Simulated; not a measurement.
Structures of Ge3Bi: which is lowest?

Plane-wave DFT with scalar-relativistic PAW potentials, cutoff 420 eV, Γ-centred meshes chosen by cell and gap, Gaussian smearing with energies taken to zero width. Every cell was relaxed (cell and atoms) in a run of its own, within the symmetry of its start. Functional: PBE.

Relaxed structures (starts from databases or built by putting these elements on another compound's sites):
A. Fm-3m, 4 atoms in the computed cell, a = 7.142 Å; sites (symmetry × multiplicity) Ge -43m × 8 + m-3m × 4, Bi m-3m × 4; start: built
B. Pm-3m, 4 atoms in the computed cell, a = 4.514 Å; sites (symmetry × multiplicity) Ge 4/mm.m × 3, Bi m-3m × 1; start: built

**Question.** Rank them by energy. Could pressure change the order?

**Answer.**
```tsv
structure	group	E − E(lowest) (meV/atom)	V (Å³/atom)	gap on mesh (eV)
B	Pm-3m	0.0	23.00	0.00
A	Fm-3m	2.4	22.77	0.00
```

B and A are level within the 5 meV/atom that separate runs leave open. The two lowest differ in volume by under 3 %, too little for a first-order estimate of what pressure does to that pair (other pairs aren't weighed here). Other structures may lie lower than all of these, and vibrations aren't counted.

Spin-orbit coupling is left out, which matters for the bands of heavy elements. For Tl, Pb and Bi spin-orbit coupling shifts energies too.

Of two timed runs behind this (PBE cell relaxation; inputs of 4 atoms), the shorter took 18 s of wall time and the longer 30 s, on one thread of Intel Xeon 6975P-C (Granite Rapids). Launch command: `dft run input.yaml --threads 1 --pin off --max-ram 2560MiB --backend cpu --events-out ev --progress --plain --runs-dir out`. The hosts were shared, so the times are rough. The program was a development build.
